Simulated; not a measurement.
Level of theory: DFT PBE, scalar-relativistic, plane waves, PAW. All cells share a 420 eV cutoff and Γ-centred k meshes spaced at most about 0.3 Å⁻¹ (about 0.25 or finer for metals, 2π included). No spin polarisation.

These are static total energies at zero pressure.

Compare these two cells of Al3SiNO, each relaxed at this level.

A.

Space group R3m:H (No. 160). a = 5.331 Å, b = 5.331 Å, c = 8.816 Å, α = 90.00°, β = 90.00°, γ = 120.00°
| atom | site | symmetry | x | y | z |
| --- | --- | --- | --- | --- | --- |
| Al | 9b | .m | 0.0071 | 0.5035 | 0.1573 |
| Si | 3a | 3m | 0.3333 | 0.6667 | 0.8291 |
| N | 3a | 3m | 0.3333 | 0.6667 | 0.3337 |
| O | 3a | 3m | 0.3333 | 0.6667 | 0.6152 |

B.

Space group P2/m (No. 10). a = 5.315 Å, b = 2.828 Å, c = 6.493 Å, α = 90.00°, β = 113.99°, γ = 90.00°
```
atom  site  symmetry       x       y       z
  Al    2m         m  0.7628  0.0000  0.1113
  Al    1h       2/m  0.5000  0.5000  0.5000
  Si    1f       2/m  0.0000  0.5000  0.5000
   N    1e       2/m  0.5000  0.5000  0.0000
   O    1a       2/m  0.0000  0.0000  0.0000
```

**Question.** Which is lower in energy, and by how much?

**Answer.** B is lower, by 34 meV/atom. A has space group R3m (No. 160), 12.1 Å³/atom and no gap on its mesh; B has space group P2/m (No. 10), 14.9 Å³/atom and no gap. The shortest distance is 1.89 Å (Si–O) in A and 1.69 Å (Al–O) in B. The lower one is the more open, so pressure narrows the difference. In A, Al is surrounded by 1 O at 1.92 Å and 2 N at 2.09–2.17 Å; Si is surrounded by 1 O at 1.89 Å; N is surrounded by 6 Al at 2.09–2.17 Å and 1 O at 2.48 Å; O has 1 Si at 1.89 Å, 3 Al at 1.92 Å and 1 N at 2.48 Å. In B, Al on a site of symmetry m is surrounded by 1 O at 1.69 Å, 2 N at 1.91 Å, 1 Al at 2.57 Å and 2 Si at 2.71 Å; around Si lie 6 Al at 2.66–2.71 Å and 2 Si at 2.83 Å; N is surrounded by 4 Al at 1.91 Å; O has 2 Al at 1.69 Å; 1 more site not described. Both come from invented guesses.

The zero gap of R3m may come from the functional, which often closes small gaps. Cells relaxed within their symmetry can be saddle points.
